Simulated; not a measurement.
Th3N4

Method: PBE, scalar-relativistic; no spin polarisation; PAW, 420 eV, Γ-centred 8×8×8 mesh, 0.05 eV Gaussian smearing. The datasets are the program's generated set soft_2.

```xyz
7
Lattice="1.9393 1.1197 9.1603 -1.9393 1.1197 9.1603 0.0000 -2.2394 9.1603" Properties=species:S:1:pos:R:3 pbc="T T T"
Th    0.0000    0.0000    0.0000
Th    0.0000    0.0000    6.0969
Th    0.0000    0.0000   21.3839
N     0.0000    0.0000    3.6436
N     0.0000    0.0000   23.8372
N     0.0000    0.0000   10.3585
N     0.0000    0.0000   17.1223
```

The start was a prototype's sites filled with these elements; the Crystallography Open Database holds the compound in this structure.

The run above is the reference. The same cell was run again with other input settings; several of them aren't fit for production, so the rows show the settings' effect and aren't properties of the material.

| keys changed | outcome | ΔE (meV/atom) | P (GPa) | gap on the mesh (eV) | cell moment (μB) | largest force component (eV/Å) | SCF iterations | rough core-seconds | new warnings |
| --- | --- | --- | --- | --- | --- | --- | --- | --- | --- |
| none (reference) | converged | 0.0 | 0.0 | 1.50 | – | 0.006 | – | – | – |
| kpoints.mp_grid.shift: [0.5, 0.5, 0.5] | converged | 0.0 | 0.0 | 1.52 | – | 0.006 | 8 | 14 | – |
| hamiltonian.dispersion: "d3bj" | converged | – | -3.2 | 1.50 | – | 0.008 | 8 | 15 | – |
| scf.convergence.dr2_threshold: 0.0001; hamiltonian.hubbard: {"sites": [{"species": "Th", "l": "f", "u_eff": 5.0}], "double_counting": "amf"} | converged | – | -0.1 | 1.50 | – | 0.021 | 8 | 22 | force scf threshold loose; stress scf threshold loose |
| basis.xc_grid: 1; accuracy: "medium" | converged | 0.0 | 0.0 | 1.50 | – | 0.006 | 8 | 15 | – |
| scf.n_extra_bands: 32 | converged | 0.0 | 0.0 | 1.50 | – | 0.006 | 6 | 15 | – |

These changes also left energy (to 0.1 meV/atom), pressure, gap, moment and forces as in the reference: basis.xc_grid: 3 | scf.occupations.method: "gaussian" → "cold"; scf.occupations.width: 0.05 → 0.2; scf.mixing.algorithm: "msr1"; scf.mixing.beta: 0.2.

ΔE is the energy with the smearing extrapolated to zero. It is left out where the change alters the Hamiltonian or the spin treatment. The varied runs start from atomic densities (corrected by the program's trained start where that serves), with the default search for lower states unless a row changes it.

Question: What happens with these changes: basis.ecutwfc: 420 → "33.1 Ry"; scf.initial_density.chi_scale: 0.3; scf.convergence.dr2_threshold: 1e-05?

Answer: outcome converged, ΔE (meV/atom) -2.2, P (GPa) 0.0, gap on the mesh (eV) 1.50, largest force component (eV/Å) 0.007, SCF iterations 10, rough core-seconds 40, new warnings force scf threshold loose; stress scf threshold loose.

Question: What happens with these changes: hamiltonian.xc: "pbe" → "lda"?

Answer: outcome converged, P (GPa) -7.7, gap on the mesh (eV) 1.43, largest force component (eV/Å) 0.206, SCF iterations 7, rough core-seconds 14.

The pair part of a dispersion correction pulls inward (a three-body part mostly pushes out), and in metals and ionic crystals with large ions it often overbinds.

For this crystal the k-mesh misses a band edge: under PBE at the relaxed cell a band path gives a gap of 1.45 eV where the mesh alone gives 1.50 eV, so gaps on the mesh are upper bounds.

Of the reference: Semilocal functionals underestimate band gaps, commonly by a third or more. Spin–orbit coupling, which matters for such heavy elements, is left out.

Hardware used for the timed runs behind this: 4 threads of Arm Neoverse V2. The hosts were shared with other jobs. The program was a development build.
